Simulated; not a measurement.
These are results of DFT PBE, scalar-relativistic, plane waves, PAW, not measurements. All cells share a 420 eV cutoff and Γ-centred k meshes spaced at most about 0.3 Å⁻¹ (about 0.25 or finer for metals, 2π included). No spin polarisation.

All energies are static (0 K, no zero-point motion).

Compare these two cells of HfSiW3, each relaxed at this level.

A.

```
CELL_PARAMETERS angstrom
-1.63638 1.63638 7.70202
1.63638 -1.63638 7.70202
1.63638 1.63638 -7.70202
ATOMIC_POSITIONS crystal
Hf 0.00312 0.00312 0.00000
Si 0.61311 0.61311 0.00000
W 0.39541 0.39541 0.00000
W 0.79531 0.79531 0.00000
W 0.19306 0.19306 0.00000
```

B.

```
CELL_PARAMETERS angstrom
-1.88739 1.88739 6.21463
1.88739 -1.88739 6.21463
1.88739 1.88739 -6.21463
ATOMIC_POSITIONS crystal
Hf 0.60823 0.60823 0.00000
Si 0.18737 0.18737 0.00000
W 0.33086 0.83086 0.50000
W 0.98644 0.98644 0.00000
W 0.83086 0.33086 0.50000
```

**Question.** Which would you expect to be lower, and how large is the difference?

**Answer.** A is lower, by 226 meV/atom. A has space group I4mm (No. 107), 16.5 Å³/atom and no gap on its mesh; B has space group I4mm (No. 107), 17.7 Å³/atom and no gap. The denser one is the lower, and pressure would at first widen the difference. In A, around Hf lie 5 W at 2.85–2.93 Å, 4 Si at 2.87 Å, 1 W at 3.20 Å and 4 Hf at 3.27 Å; Si is surrounded by 4 W at 2.62 Å, 1 W at 2.81 Å, 4 Hf at 2.87 Å, 4 Si at 3.27 Å and 1 W at 3.35 Å; around W on its first site lie 4 W at 2.78 Å, 4 Hf at 2.85 Å, 5 W at 3.12–3.27 Å and 1 Si at 3.35 Å; 2 more sites not described. In B, Hf has 4 Si at 2.84 Å, 4 W at 3.07 Å, 4 W at 3.35 Å and 4 Hf at 3.77 Å; around Si lie 5 W at 2.50–2.60 Å and 4 Hf at 2.84 Å; around W on a site of symmetry 2mm lie 2 Si at 2.60 Å, 6 W at 2.67–2.70 Å and 2 Hf at 3.35 Å; 1 more site not described. Both come from invented guesses. The lowest form computed isn't among them: it has space group Cmmm (No. 65), 16.5 Å³/atom and lies 105 meV/atom below the best shown.

Spin–orbit coupling, which can matter for Hf and W, is left out. Cells relaxed within their symmetry can be saddle points. Some structure types and database cells were kept out of the candidates from the start, so a known form may be missing.
